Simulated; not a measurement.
Computed with DFT PBE, scalar-relativistic, plane waves, PAW. Cutoff 420 eV, Γ-centred 8×8×8 mesh (6-atom cell), Gaussian smearing of 0.02 eV, no spin polarisation.

Energies over the elements count from the elements' standard structures at the same level, with no fitted energy shifts.

Question: Give a relaxed trial structure of a tetragonal semiconductor with formula ZnCd2Te3, with a gap near 0.7 eV, a formation energy near −0.46 eV/atom and a density near 5.49 g/cm³, in a cell of 6 atoms.

Answer: ZnCd2Te3, space group I-4m2 (No. 119). Zn has 4 Te at 2.71 Å; around Cd lie 4 Te at 2.85 Å; around Te on a site of symmetry 2mm lie 2 Zn at 2.71 Å and 2 Cd at 2.85 Å; around Te on a site of symmetry -4m2 lie 4 Cd at 2.85 Å.

```cif
data_structure
_symmetry_space_group_name_H-M 'P 1'
_symmetry_Int_Tables_number 1
_cell_length_a 10.2866
_cell_length_b 10.2866
_cell_length_c 10.2866
_cell_angle_alpha 154.361
_cell_angle_beta 154.361
_cell_angle_gamma 36.575
_cell_volume 203.52
loop_
_atom_site_label
_atom_site_type_symbol
_atom_site_fract_x
_atom_site_fract_y
_atom_site_fract_z
_atom_site_occupancy
Zn1 Zn 0.50000 0.50000 0.00000 1
Cd1 Cd 0.83734 0.83734 0.00000 1
Cd2 Cd 0.16266 0.16266 0.00000 1
Te1 Te 0.57486 0.07486 0.50000 1
Te2 Te 0.25000 0.75000 0.50000 1
Te3 Te 0.92514 0.42514 0.50000 1
```

- Volume per atom: 33.92 Å³
- Density: 5.49 g/cm³
- Formation energy: −0.456 eV/atom
- Gap on the 8×8×8 mesh of the 6-atom cell: 0.66 eV

It was reached by relaxing an invented guess, and it needn't be the stable form of this composition. Other answers may fit too; this one was computed.

These runs have no spin–orbit coupling, which can matter for Te. Kohn–Sham gaps at this level usually fall short of measured ones. The missing spin–orbit coupling can work the other way here. The reference form of Te is held partly by dispersion forces, which this level lacks. A structure relaxed within its symmetry needn't be a true minimum.

Wall time of the runs with 6 atoms in the input, where recorded: PBE single point, 50 s; PBE cell relaxation (2 runs), 6.9 to 7.2 min each. They ran on one thread of Intel Xeon at 2.5 GHz (Skylake/Cascade Lake). Launch command: `dft run input.yaml --threads 1 --pin off --max-ram 2560MiB --backend cpu --events-out ev --progress --plain --runs-dir out`. The times give a sense of scale, and aren't a controlled comparison. The hosts were shared, and the program was a development build.
